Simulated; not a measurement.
**Is this Be₂Zn₃Se₅ structure a true minimum?**

The structure comes from a generated guess, relaxed at this level; another structure or a mixture of phases may lie lower.

Theory: DFT PBE, scalar-relativistic, plane waves, PAW. Cutoff 420 eV; k points 10×10×10 on the computed 10-atom cell (Γ-centred); Gaussian smearing, width 0.02 eV; no spin polarisation.

The cell below (10 atoms, space group I-4m2 (No. 119)) is relaxed within its symmetry.

```xyz
10
Lattice="-1.9388 1.9388 13.9251 1.9388 -1.9388 13.9251 1.9388 1.9388 -13.9251" Properties=species:S:1:pos:R:3 pbc="T T T"
Be    0.0000    0.0000   16.6552
Be    0.0000    0.0000   11.1949
Zn    0.0000    0.0000    0.0000
Zn    0.0000    0.0000    5.4619
Zn    0.0000    0.0000   22.3882
Se    0.0000    1.9388    1.5133
Se    1.9388    0.0000    3.9473
Se    0.0000    1.9388    6.9625
Se    1.9388    0.0000    9.9778
Se    0.0000    1.9388   12.4118
```

For the test it was strained at random (σ = 1.5 % a component), the atoms were moved at random (σ = 0.05 Å), and all was relaxed again on a coarse 4×4×4 mesh (in the run’s order of axes) with 0.10 eV smearing, with no symmetry imposed.

**Question.** Does it come back?

**Answer.** It returns, within 1 meV/atom of the unmoved cell on that mesh and with the same symmetry when read at 0.1 Å (Cm at 0.01 Å, so small strains and shifts remain). No instability shows in this cell; modes of other wave vectors, which need another repeat, aren't tested.

Wall times with 10 atoms in the input, where recorded: PBE single point, 22 s; PBE cell relaxation (2 runs), 4.8 to 7.8 min each. They ran on 4 threads of Intel Xeon at 2.5 GHz (Skylake/Cascade Lake). Launch command: `dft run input.yaml --threads 4 --pin off --max-ram 8192MiB --backend cpu --events-out ev --progress --plain --runs-dir out`. The times give a sense of scale, and aren't a controlled comparison. The hosts were shared, so the times are rough. The program was a development build.
